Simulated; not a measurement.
A simulated pattern of a form of CrF4. Kinematic powder pattern with Cu Kα radiation (1.5418 Å), neutral-atom form factors and the Lorentz–polarisation factor, no thermal motion; peaks from 8° to 90° over 1 % of the strongest.

```tsv
2θ (°)	d (Å)	I (%)
21.61	4.112	100
37.89	2.374	38
44.04	2.056	15
49.57	1.839	1.2
54.67	1.679	3.1
59.47	1.554	20
68.44	1.371	14
72.71	1.300	4.6
80.99	1.187	2.7
85.05	1.141	8.7
```

The cell is a computed one, relaxed with DFT PBE, scalar-relativistic, plane waves, PAW, from a structure search; it needn't be the ground state.

Problem. Which cell and structure give it?

Solution. Space group I-43m (No. 217), cubic, a = 5.816 Å. Cr is surrounded by 4 F at 1.72 Å; F is surrounded by 1 Cr at 1.72 Å.

```cif
data_structure
_symmetry_space_group_name_H-M 'I-43m'
_symmetry_Int_Tables_number 217
_cell_length_a 5.8158
_cell_length_b 5.8158
_cell_length_c 5.8158
_cell_angle_alpha 90.000
_cell_angle_beta 90.000
_cell_angle_gamma 90.000
_cell_volume 196.71
loop_
_atom_site_label
_atom_site_type_symbol
_atom_site_symmetry_multiplicity
_atom_site_Wyckoff_symbol
_atom_site_fract_x
_atom_site_fract_y
_atom_site_fract_z
_atom_site_occupancy
Cr1 Cr 2 a 0.00000 0.00000 0.00000 1
F1 F 8 c 0.32892 0.67108 0.32892 1
```

This is the computed cell; others can give like lines.

No dispersion correction is applied, so the spacing and binding between layers, chains or molecules are poorly described. No Hubbard U is applied to the 3d shell of Cr.

Timing: one of the runs behind this, the PBE cell relaxation (5 atoms in its input), needed 64 s of wall time on one thread of Intel Xeon at 2.5 GHz (Skylake/Cascade Lake), with a peak memory of 0.45 GiB. Launch command: `dft run input.yaml --threads 1 --pin off --max-ram 2560MiB --backend cpu --events-out ev --progress --plain --runs-dir out`. The host was shared, so the time is rough. The program was a development build.
